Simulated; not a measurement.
## GdBi in the zincblende structure

The computed numbers are results of PBE+U (U_eff = 6 eV on Gd 4f), scalar-relativistic (collinear spin) in a plane-wave PAW code at 420 eV, Γ-centred 6×6×6 mesh, 0.05 eV Gaussian smearing. The datasets are the program's generated set soft_2.

```
Gd Bi
1.0
     0.00000    3.57665    3.57665
     3.57665    0.00000    3.57665
     3.57665    3.57665    0.00000
Gd Bi
1 1
Cartesian
  0.0000 0.0000 0.0000
  1.7883 1.7883 1.7883
```

This is a trial structure: such lanthanide and actinide compounds mostly take the rock-salt structure.

The geometry is fixed. Moments are started on Gd in several ways. q is the propagation vector of an order in a doubled cell, in units of this cell's reciprocal vectors; doubled cells take an equivalent mesh or are counted from a ferromagnetic run in the same cell, unless said otherwise. Energies count from the first row, the state in which the cell was relaxed.

The starts:
- ferromagnetic
- no spin polarisation
- antiparallel, q = (0, 0, 1/2)
- antiparallel, q = (0, 1/2, 1/2)

**Question.** Which start ends lowest?

**Answer.** Lowest: antiparallel, q = (0, 1/2, 1/2).

```tsv
start	largest typed moment (μB)	ΔE (meV/atom)	gap on the mesh (eV)	P (GPa)	final spin moments (μB)
ferromagnetic	7.77*	0.0	1.11	0.0	Gd 7.07; Bi -0.07
no spin polarisation	0.00	5102.3	metal	2.2	none
antiparallel, q = (0, 0, 1/2)	7.00*	-6.9	1.32	0.0	Gd 7.12, -7.12
antiparallel, q = (0, 1/2, 1/2)	7.00*	-9.5	1.19	0.0	Gd 7.13, -7.13
```

A star marks runs that didn't start from the typed moments alone: they went on from the state of an earlier run.

The next distinct energy lies only 2.6 meV/atom above the lowest at one geometry; relaxing each state, or a finer mesh, could change the order.

The row without spin polarisation prices the pairing of the open shell's electrons, in one of several fillings that the shell can take under U, not a magnetic ordering energy.

Only orders that fit these small cells were tried, so the real crystal's order may be another.

Hund's first rule gives Gd³⁺ with 7 f electrons 7 unpaired spins, a spin moment of 7 μB; the run has 7.13 μB on Gd (atomic spheres) and 7.02 f electrons on orthogonalised orbitals. The moment is close to the ion's, so in this run the shell is localised and nearly fully polarised.

Spin–orbit coupling, which matters for such heavy elements, is left out. Site moments are of spin, integrated over atomic spheres.

Time and hardware: 6 of the runs behind this (inputs of 2 to 4 atoms) took 4.3 s to 4.4 min of wall time each (median 12 s), on 2 threads of Intel Xeon Platinum 8488C (Sapphire Rapids). Launch command: `dft run input.yaml --threads 2 --pin off --max-ram 2662MiB --backend cpu --events-out ev --progress --plain --runs-dir out`. The hosts were shared with other jobs. The program was a development build.
